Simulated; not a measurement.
input.yaml

```yaml
crystal:
  lattice:
    - [2.7323186338, 0.0, 0.0]
    - [-1.3661593169, 2.3662573481, 0.0]
    - [0.0, 0.0, 4.6858157122]
  atoms:
    - { symbol: Pt, position: [0.3333333333, 0.6666666667, 0.25] }
    - { symbol: Pt, position: [0.6666666667, 0.3333333333, 0.75] }
hamiltonian:
  xc: pbesol
  pseudopotentials:
    kind: paw
    paw:
      Pt: "pseudopotentials/Pt.paw"
basis:
  ecutwfc: 420
  fft_grid_basis: typed
kpoints:
  mp_grid: { grid: [22, 22, 11], shift: [0, 0, 0] }
magnetization:
  spin_polarized: false
scf:
  occupations: { method: fermi_dirac, width: 0.1 }
```

Output

```
Warning: the record states the generating functional pbe (its physics header spells it `PBE`), which answers neither for hamiltonian.xc's functional nor for the pbesol family's — results may be inconsistent (PPs are generated against a specific XC)
Engine: dft, aarch64-unknown-linux-gnu
Pseudopotentials: kind: paw
Pseudopotential: Pt, paw, valence charge 18, recommended cutoff 420 eV (normal) 
Functional definition: PBEsol
  exchange = pbesol_x
  correlation = pbesol_c
Crystal: 2 atoms, lattice volume = 30.296 Å³
Basis set: ecut = 420 eV, 597 PW (Γ)
Bands: 22, of which v1, the nominal top of the filled ones, is band 18 counted from 1 (17 counted from 0)
Symmetry: 24 space group operations
Space group: P63/mmc (ITA 194), of the structure as read, at distance tolerance 3.1e-5 Å
k-points: 312 of 5324
Non-local potential: Pt, projectors of the file, l = 0: 3, l = 1: 2, l = 2: 2, l = 3: 1
PAW form: soft (Blöchl's): semilocal exchange-correlation on the pseudo side does not see the compensation charge
PAW frozen core: Pt, regenerated for the run's functional, and the local potential with it (the file was generated under x = pbe(κ = 0.804, μ = 0.2195149727645171), c = pbe(β = 0.06672455060314922))
PAW one-centre angular grid: Pt, 590 points (default); XC on 64 Gauss nodes
Initial density: superposition of atomic densities (neutral atoms: chi_scale 0, normalization atom), corrected by the library's trained network
Initial wavefunctions: pseudopotential atomic-orbital guess
Functional: x = pbesol(κ = 0.804, μ = 0.12345679012345678), c = pbesol(β = 0.046)
SCF iter   1: F=—  HF=-24767.573993 eV  |F-HF|=—  |Δ(HF+E_count)|=         —  Δρ=8.45e-3  dr2=1.52e-2  ethr=1.77e-3  ⟨swp⟩=4.9  Hψ=26639  notcnv=0
SCF iter   2: F=—  HF=-24767.572740 eV  |F-HF|=—  |Δ(HF+E_count)|=   1.25e-3  Δρ=4.32e-3  dr2=3.98e-3  ethr=4.24e-5  ⟨swp⟩=2.2  Hψ=11264  notcnv=0
SCF iter   3: F=—  HF=-24767.571955 eV  |F-HF|=—  |Δ(HF+E_count)|=   7.85e-4  Δρ=6.24e-4  dr2=6.42e-5  ethr=1.11e-5  ⟨swp⟩=2.0  Hψ=9798  notcnv=0
SCF iter   4: F=—  HF=-24767.571966 eV  |F-HF|=—  |Δ(HF+E_count)|=   1.10e-5  Δρ=1.02e-4  dr2=2.67e-6  ethr=1.78e-7  ⟨swp⟩=1.4  Hψ=7825  notcnv=0
SCF iter   5: F=—  HF=-24767.571966 eV  |F-HF|=—  |Δ(HF+E_count)|=   2.22e-8  Δρ=2.86e-5  dr2=1.54e-7  ethr=7.41e-9  ⟨swp⟩=2.1  Hψ=12293  notcnv=0
SCF iter   6: F=-24767.571966 eV  HF=-24767.571966 eV  |F-HF|=3.40e-9  |Δ(HF+E_count)|=   3.38e-8  Δρ=6.47e-6  dr2=9.93e-9  ethr=2.78e-10  ⟨swp⟩=2.0  Hψ=13813  notcnv=0
SCF 1 converged in 6 iterations: F = -24767.571966 eV  dr2 = 9.93e-9
SCF converged after 6 iterations
Free energy (F): -24767.571966 eV
Harris-Foulkes:  -24767.571966 eV  (|F-HF|=3.40e-9)
Internal energy: -24767.459365 eV  (E = F + TS)
E sigma→0 (E₀):  -24767.515666 eV
Entropy (-TS):   -0.112602 eV (-56.301 meV/atom)
Fermi energy:    23.075034 eV
--- Per-component energies (eV) ---
  E_band       = -267.455734
  E_kinetic    = 1276.013688
  E_local      = -2942.540196  (includes V_loc(G=0)·N_el)
  E_nonlocal   = 406.061885
  E_hartree    = 1089.986040
  E_xc         = -520.784511
  E_vxc        = -604.960394  (∫ρ·V_xc dr)
  E_paw        = -18632.689118  (= ΣΔE_a)
  E_vpaw       = -581.998325  (= ΣTr[D̂ρ^β])
  E_aug_tail   = 0.000378  (compensation charges beyond the density's cutoff)
  E_ewald      = -5444.081494
  E_core_change = 0.573962  (= ΣΔE_core)
  E_smearing   = -0.112602  (= −TS)
  E_closure    = 0.000000  (closes the sum)
  Σ components = -24767.571966   (vs F -24767.571966, Δ=0.00e0)
```

Run time: the run behind this (2 atoms in its input) needed 3.7 s (wall time) on 2 threads of Arm Neoverse V1. The host was shared with other jobs. The program was a development build.
